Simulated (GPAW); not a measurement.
Here is a GPAW 26.7.0 calculation.

Contents of run.py:

```python
from ase.filters import FrechetCellFilter
from ase.io import read, write
from ase.optimize import BFGS
from gpaw import GPAW, PW

atoms = read('POSCAR')

calc = GPAW(mode=PW(600),
            xc='MGGA_X_R2SCAN+MGGA_C_R2SCAN',
            kpts={'size': (8, 8, 8), 'gamma': True},
            occupations={'name': 'fermi-dirac', 'width': 0.05},
            nbands=15,
            convergence={'density': 1e-05, 'energy': 1e-05},
            maxiter=150,
            txt='gpaw.txt')
atoms.calc = calc
opt = BFGS(FrechetCellFilter(atoms), trajectory='relax.traj', logfile='-')
done = opt.run(fmax=0.02, steps=60)
calc.write('gs.gpw')
write('result.traj', atoms)
print('Converged:', done)
print('Cell:', atoms.cell.cellpar().round(4))
print('Volume:', round(atoms.get_volume(), 4))
print(atoms.get_scaled_positions().round(5))
```

Contents of POSCAR:

```
Nb
1.0
    2.7196400000      0.0000000000      0.0000000000
    0.0000000000      2.7196400000      0.0000000000
    0.0000000000      0.0000000000      2.7196400000
Nb
1
Direct
    0.5000000000      0.5000000000      0.5000000000
```

Potentials or basis: GPAW PAW data sets (gpaw-data 1.2.1), pw.

Launch:

```console
$ OMP_NUM_THREADS=1 python run.py
```

(1) Predict the relaxed cell.

(2) What does it give for the band gap on the k mesh?

Answers

(1) a = 2.696 Å, b = 2.696 Å, c = 2.696 Å, α = 90.00°, β = 90.00°, γ = 90.00°.

(2) none (metal or under the smearing width).

Caveat: the real-space grid changes only in steps as the cell moves.

The r2SCAN cell relaxation behind this took 49 s (wall time) on one thread of Arm Neoverse V1. The host was shared with other jobs, which can slow a run.
